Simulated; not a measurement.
input.yaml

```yaml
crystal:
  lattice:
    - [-3.3238899678, 2.8952834259, 1.4135682676]
    - [2.8952834259, -3.3238899678, 1.4135682676]
    - [2.5542294589, 2.5542294589, -2.1985619341]
  atoms:
    - { symbol: Al, position: [0.9885491666, 0.0114508334, 0.0] }
    - { symbol: Al, position: [0.7614508334, 0.2385491666, 0.5] }
hamiltonian:
  xc: blyp
  pseudopotentials:
    kind: paw
    paw:
      Al: "pseudopotentials/Al.paw"
basis:
  ecutwfc: 420
  fft_grid_basis: typed
kpoints:
  mp_grid: { grid: [17, 17, 12], shift: [0, 0, 0] }
magnetization:
  spin_polarized: false
scf:
  occupations: { method: fermi_dirac, width: 0.1 }
  lower_state_search: "off"
output:
  stress: true
```

Output

```
Engine: dft, x86_64-unknown-linux-gnu
Pseudopotentials: kind: paw
Pseudopotential: Al, paw, valence charge 3, recommended cutoff 420 eV (normal) 
Functional definition: BLYP
  parameter beta = 0.0042
  parameter a = 0.04918
  parameter b = 0.132
  parameter c = 0.2533
  parameter d = 0.349
  exchange = b88_x(beta = beta)
  correlation = lyp_c(a = a, b = b, c = c, d = d)
Crystal: 2 atoms, lattice volume = 39.049 Å³
Basis set: ecut = 420 eV, 761 PW (Γ), exchange–correlation on 64×64×60 points (8 copies of the dense FFT grid, shifted against one another)
Bands: 7, of which v1, the nominal top of the filled ones, is band 3 counted from 1 (2 counted from 0)
Symmetry: 4 space group operations
Space group: C2/c (ITA 15), of the structure as read, at distance tolerance 3.4e-5 Å
k-points: 927 of 3468
Non-local potential: Al, projectors of the file, l = 0: 2, l = 1: 2, l = 2: 1
PAW form: soft (Blöchl's): semilocal exchange-correlation on the pseudo side does not see the compensation charge
PAW frozen core: Al, regenerated for the run's functional, and the local potential with it (the file was generated under x = pbe(κ = 0.804, μ = 0.2195149727645171), c = pbe(β = 0.06672455060314922))
PAW one-centre angular grid: Al, 110 points (default); XC on 64 Gauss nodes
Initial density: superposition of atomic densities (neutral atoms: chi_scale 0, normalization atom), corrected by the library's trained network
Initial wavefunctions: pseudopotential atomic-orbital guess
Functional: x = b88, c = lyp
SCF iter   1: F=—  HF=-1080.991981 eV  |F-HF|=—  |Δ(HF+E_count)|=         —  Δρ=5.60e-3  dr2=1.75e-2  ethr=1.77e-3  ⟨swp⟩=5.1  Hψ=52936  notcnv=0
SCF iter   2: F=—  HF=-1080.989727 eV  |F-HF|=—  |Δ(HF+E_count)|=   2.25e-3  Δρ=3.70e-3  dr2=7.89e-3  ethr=2.91e-4  ⟨swp⟩=1.0  Hψ=13905  notcnv=0
SCF iter   3: F=—  HF=-1080.988306 eV  |F-HF|=—  |Δ(HF+E_count)|=   1.42e-3  Δρ=3.86e-4  dr2=1.70e-4  ethr=1.32e-4  ⟨swp⟩=1.1  Hψ=6622  notcnv=0
SCF iter   4: F=—  HF=-1080.988285 eV  |F-HF|=—  |Δ(HF+E_count)|=   2.16e-5  Δρ=2.03e-4  dr2=5.95e-5  ethr=2.83e-6  ⟨swp⟩=2.1  Hψ=8517  notcnv=0
SCF iter   5: F=—  HF=-1080.988267 eV  |F-HF|=—  |Δ(HF+E_count)|=   1.72e-5  Δρ=5.84e-5  dr2=4.54e-6  ethr=9.91e-7  ⟨swp⟩=1.4  Hψ=7503  notcnv=0
SCF iter   6: F=-1080.988267 eV  HF=-1080.988267 eV  |F-HF|=3.11e-8  |Δ(HF+E_count)|=   8.07e-7  Δρ=7.34e-6  dr2=6.18e-8  ethr=1.67e-9  ⟨swp⟩=3.1  Hψ=23251  notcnv=0
SCF 1 converged in 6 iterations: F = -1080.988267 eV  dr2 = 6.18e-8
SCF converged after 6 iterations
Free energy (F): -1080.988267 eV
Harris-Foulkes:  -1080.988267 eV  (|F-HF|=3.11e-8)
Internal energy: -1080.959104 eV  (E = F + TS)
E sigma→0 (E₀):  -1080.973685 eV
Entropy (-TS):   -0.029162 eV (-14.581 meV/atom)
Fermi energy:    6.698094 eV
--- Per-component energies (eV) ---
  E_band       = 16.011395
  E_kinetic    = 42.137831
  E_local      = 10.094791  (includes V_loc(G=0)·N_el)
  E_nonlocal   = 22.288881
  E_hartree    = 1.035581
  E_xc         = -75.368488
  E_vxc        = -52.667495  (∫ρ·V_xc dr)
  E_paw        = -943.533279  (= ΣΔE_a)
  E_vpaw       = -7.913481  (= ΣTr[D̂ρ^β])
  E_aug_tail   = -0.000005  (compensation charges beyond the density's cutoff)
  E_ewald      = -137.638551
  E_core_change = 0.024135  (= ΣΔE_core)
  E_smearing   = -0.029162  (= −TS)
  E_closure    = 0.000000  (closes the sum)
  Σ components = -1080.988267   (vs F -1080.988267, Δ=0.00e0)
--- Stress (GPa, compression-positive) ---
       -1.898867       0.437720       0.020266
        0.437720      -1.898867       0.020266
        0.020266       0.020266      -1.951292
  P = ⅓ Tr σ = -1.9163 GPa (-19.163 kbar)
```

Time and hardware: the BLYP equation of state behind this (2 atoms in its input) took 3.5 s (wall time) on 2 threads of AMD EPYC 9R45 (Zen 5). The host was shared, so the time is rough. The program was a development build.
